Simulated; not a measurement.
A crystal relaxed with r2SCAN has space group Pmn2_1 (No. 31) and a = 3.996 Å, b = 8.102 Å, c = 5.675 Å.

```csv
atom,site,x,y,z
B,2a,0.0000,0.6065,0.0054
Xx,2a,0.5000,0.6022,0.7804
Ga,2a,0.0000,0.1371,0.0007
Xx,2a,0.5000,0.1513,0.7135
```

r2SCAN gives an indirect gap of 0.29 eV, from Γ to Γ–Z (0.30 of the way from Γ); the least direct gap is 0.35 eV at Γ. The HSE06 gap is indirect, 0.65 eV (Γ to Γ–Z (0.30 of the way from Γ)), below the direct gap of 0.71 eV at Γ. Meshes: r2SCAN 6×4×4, HSE06 4×2×4.

Task: Which element is Xx?
A. V
B. Sb
C. P
D. Ta

Result: B. Xx is Sb: GaBSb2 as one 8-atom ordering (Pmn2_1) on the zincblende lattice. B has 4 Sb at 2.29–2.37 Å; Sb has 3 B at 2.30–2.37 Å and 1 Ga at 2.64 Å; Ga has 4 Sb at 2.58–2.64 Å; Sb has 1 B at 2.29 Å and 3 Ga at 2.58–2.63 Å.

Values at 0 K without nuclear motion; spin polarisation is off, and the phase may be a hypothetical one.

Spin-orbit coupling is left out, which matters wherever the heavy atoms make up the band edges.

Where an edge lies off the special points, it is a point of the mesh or the k point where a search put PBE's edge or least direct gap, reused for the other functionals, whose own edges may lie a little apart.

The meshes of the hybrids are coarse, so their gaps aren't converged to the digits shown.

Wall times with 8 atoms in the input: r2SCAN single point, 44 s; PBE band structure, 52 s; PBE relaxation, 2.7 min; r2SCAN relaxation, 3.3 min; HSE06 single point, 9.5 min. They ran on 4 threads of AMD EPYC (Zen 3). The times give a sense of scale, and aren't a controlled comparison. The hosts were shared, so the times are rough. The program was a development build.
